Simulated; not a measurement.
# Relaxing CuSe3

Computed with an electronic-structure code, DFT PBE, scalar-relativistic, plane waves, PAW. Cutoff 420 eV, Γ-centred k mesh, Gaussian smearing, no spin polarisation in the final step.

The start puts CuSe3 on the ReO3 structure type (Pm-3m, No. 221), with Cu in place of Re, Se in place of O, at a guessed volume.

```
Cu Se
1.0
     4.86501    0.00000    0.00000
     0.00000    4.86501    0.00000
     0.00000    0.00000    4.86501
Cu Se
1 3
Cartesian
  0.0000 0.0000 0.0000
  2.4325 0.0000 0.0000
  0.0000 2.4325 0.0000
  0.0000 0.0000 2.4325
```

Cell and atoms relax at zero pressure; the relaxation can't lower the symmetry of the start.

Formation energies are uncorrected and refer to the elements' standard structures at the same level.

Q: Describe the relaxed structure.

A: It keeps Pm-3m (No. 221). The result still has the ReO3 structure. Conventional cell: a = 4.817 Å. Cu is coordinated by 6 Se at 2.41 Å; Se is coordinated by 2 Cu at 2.41 Å.

```xyz
4
Lattice="4.8166 0.0000 0.0000 0.0000 4.8166 0.0000 0.0000 0.0000 4.8166" Properties=species:S:1:pos:R:3 pbc="T T T"
Cu    0.0000    0.0000    0.0000
Se    2.4083    0.0000    0.0000
Se    0.0000    2.4083    0.0000
Se    0.0000    0.0000    2.4083
```

Q: What are its volume, energy, density and gap?

A: The volume per atom is 27.94 Å³ and the density is 4.46 g/cm³. The energy over the elements is 0.59 eV/atom and the gap on the 10×10×10 mesh is 0 eV (a metal).

The final run used a 10×10×10 mesh on its 4-atom cell and 0.10 eV smearing. The k mesh leaves about 4 meV/atom of noise in metals. Symmetry constrained the relaxation, so the result can be a saddle point. The steps took roughly 70 core-seconds in all.

Cost: 2 runs of about 1.1 core-minutes in all, on Arm Neoverse V2 (shared hosts).